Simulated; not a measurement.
Computed with an electronic-structure code, DFT PBE, scalar-relativistic, plane waves, PAW. Settings: cutoff 420 eV, Γ-centred meshes spaced at most about 0.3 Å⁻¹, and about 0.25 Å⁻¹ or finer for metals (2π included), Gaussian smearing. No spin polarisation.

All energies are static (0 K, no zero-point motion).

Two relaxed structures of SnP4:

A.

```
Sn P
1.0
     5.89170    0.00000    0.00000
     0.00000    4.87516    0.00000
    -0.93162    0.00000    7.97812
Sn P
2 8
Direct
  0.00000 0.50000 0.50000
  0.00000 0.00000 0.00000
  0.28328 0.71259 0.25668
  0.59321 0.88840 0.40109
  0.71672 0.21259 0.24332
  0.40679 0.38840 0.09891
  0.71672 0.28741 0.74332
  0.40679 0.11160 0.59891
  0.28328 0.78741 0.75668
  0.59321 0.61160 0.90109
```

B.

```
Sn P
1.0
     1.64557    0.95007   12.51142
    -1.64557    0.95007   12.51142
     0.00000   -1.90014   12.51142
Sn P
1 4
Cartesian
  0.0000 0.0000 0.0000
  0.0000 0.0000 27.6912
  0.0000 0.0000 16.4246
  0.0000 0.0000 9.8430
  0.0000 0.0000 21.1097
```

Question: Which would you expect to be lower, and how large is the difference?

Answer: A is lower, by 15 meV/atom. A has space group P2_1/c (No. 14), 22.9 Å³/atom and no gap on its mesh; B has space group R-3m (No. 166), 23.5 Å³/atom and no gap. Counting P atoms around Sn (those within 1.25 times the shortest such distance or 1.15 times the sum of covalent radii, 1.27 where that leaves under three; the shortest distance is added where it exceeds 1.18 times the sum of covalent radii), A has Sn 6 and B has Sn 6 from 3.3 Å. A and B both hold P–P nets. Even the lower one lies +0.05 eV/atom against the reference forms of the elements (uncorrected), so neither is stable at this level. In A, Sn has 4 P at 2.86–2.90 Å and 2 P at 3.09 Å; P on its first site is surrounded by 2 P at 2.20–2.22 Å and 2 Sn at 2.86–2.90 Å; around P on its second site lie 3 P at 2.20–2.31 Å and 1 Sn at 3.09 Å. In B, Sn has 6 P at 3.28 Å and 6 Sn at 3.29 Å; P on its first site is surrounded by 3 P at 2.27 Å, 3 Sn at 3.28 Å and 6 P at 3.29 Å; P on its second site is surrounded by 3 P at 2.27 Å. Both come from invented guesses. The lowest form computed isn't among them: it has space group P-1 (No. 2), 21.4 Å³/atom and lies 37 meV/atom below the best shown.

For metals, differences of a few meV/atom aren't resolved. Weakly bound directions are ill-defined at this level, which has no dispersion term (R-3m), and this can change margins and order among such cells. Cells relaxed within their symmetry can be saddle points. Some candidate types were left out of the draw beforehand, so a known form may be missing.
